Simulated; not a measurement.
Structure: Zr2CO2 (MXene monolayer), at its r2SCAN minimum. In-plane lattice: a = 3.301 Å, b = 3.301 Å, γ = 120.0°; thickness between the outer nuclei 4.61 Å. Around C lie 6 Zr at 2.36 Å; around Zr lie 3 O at 2.11 Å and 3 C at 2.36 Å; around O lie 3 Zr at 2.11 Å.

```yaml
crystal:
  lattice:
    - [3.30147, 0.00000, 0.00000]
    - [-1.65074, 2.85916, 0.00000]
    - [0.00000, 0.00000, 33.20000]
  atoms:
    - { symbol: C, position: [0.00000, 0.00000, 0.30120] }
    - { symbol: Zr, position: [0.33333, 0.66667, 0.34334] }
    - { symbol: Zr, position: [0.66667, 0.33333, 0.25907] }
    - { symbol: O, position: [0.66667, 0.33333, 0.37066] }
    - { symbol: O, position: [0.33333, 0.66667, 0.23175] }
```
Periodic in the plane only; c spans the vacuum.

The questions ask for values computed with a plane-wave code on this geometry. All values are calculated for a non-magnetic cell, which may be hypothetical.

Given (12×12×1 mesh): With r2SCAN the valence top lies at Γ and the conduction bottom at M, 1.25 eV higher; the smallest vertical gap, at Γ, is 2.14 eV.

(1) Estimate the gap with PBE on 12×12×1.

(2) How does the gap change from r2SCAN to PBE+SOC (12×12×1)?

(3) What does HSE06 give for the gap (6×6×1 mesh)?

(4) How does the gap change from r2SCAN to PBE0 (6×6×1)?

(5) Order these levels by the gap that they give, smallest first.
A. r2SCAN0
B. PBE0
C. HSE06
D. r2SCAN
E. PBE
F. LDA

## Answers

(1) The PBE gap is indirect, 0.97 eV (Γ to M), below the direct gap of 1.82 eV at Γ. The gap differs by -0.28 eV from r2SCAN's.

(2) PBE+SOC gives an indirect gap of 0.96 eV, from Γ to M; the least direct gap is 1.80 eV at Γ. Spin-orbit coupling itself accounts for -0.02 eV. The gap differs by -0.29 eV from r2SCAN's.

(3) The HSE06 gap is indirect, 1.69 eV (Γ to M), below the direct gap of 2.72 eV at Γ. The gap differs by +0.44 eV from r2SCAN's.

(4) PBE0 gives an indirect gap of 2.37 eV, from Γ to M; the least direct gap is 3.40 eV at Γ. The gap differs by +1.12 eV from r2SCAN's.

(5) F (0.91 eV), E (0.97 eV), D (1.25 eV), C (1.69 eV), B (2.37 eV), A (2.58 eV).

Only the levels marked +SOC include spin-orbit coupling.

The meshes of the hybrids are coarse, so their gaps aren't converged to the digits shown.

Run times: 9 timed runs behind this (inputs of 5 atoms) needed 3.3 s to 2.5 min of wall time each (median 27 s), on 4 threads of Arm Neoverse V2. Of these: LDA single point, 3.3 s; PBE band structure, 4.5 s; PBE relaxation, 26 s; r2SCAN relaxation, 41 s; HSE06 single point, 93 s; r2SCAN0 single point, 2.5 min. Launch command: `dft run input.yaml --threads 4 --pin off --max-ram 5529MiB --backend cpu --events-out ev --progress --plain --runs-dir out`. This isn't a like-for-like benchmark. The hosts were shared, and the program was a development build.
